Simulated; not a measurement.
Theory: DFT PBE, scalar-relativistic, plane waves, PAW. Settings: cutoff 420 eV, Γ-centred meshes spaced at most about 0.3 Å⁻¹, and about 0.25 Å⁻¹ or finer for metals (2π included), Gaussian smearing. No spin polarisation.

Temperature and zero-point effects are left out.

**Question.** Which of these relaxed structures of CaTa2 is the lowest in energy?
A.

```xyz
6
Lattice="3.3200 0.0000 0.0000 -1.6600 2.8752 0.0000 0.0000 0.0000 14.7971" Properties=species:S:1:pos:R:3 pbc="T T T"
Ca    0.0000    1.9168    3.6993
Ca    1.6600    0.9584   11.0978
Ta    0.0000    1.9168    8.3317
Ta    1.6600    0.9584    0.9332
Ta    0.0000    1.9168   13.8639
Ta    1.6600    0.9584    6.4654
```

B.

```xyz
3
Lattice="-1.7718 1.7718 5.6243 1.7718 -1.7718 5.6243 1.7718 1.7718 -5.6243" Properties=species:S:1:pos:R:3 pbc="T T T"
Ca    0.0000    0.0000    0.0000
Ta    0.0000    0.0000    3.3334
Ta    0.0000    0.0000    7.9152
```

**Answer.** B. The other, A, lies 199 meV/atom higher. Forms: B MoSi2 (C11b) type, I4/mmm; A P6_3/mmc. Counting all near atoms (those within 1.25 times the shortest distance at each site; a plus sign parts nearer from farther groups): B has Ca 14, Ta 4+1; A has Ca 12, Ta 3+6. Both come from invented guesses. Even the lowest of the cells shown lies +0.51 eV/atom against the elements.

Spin–orbit coupling, which can matter for Ta, is left out. Cells relaxed within their symmetry can be saddle points. Some types were kept out of the candidates beforehand, so the set may lack a known form.
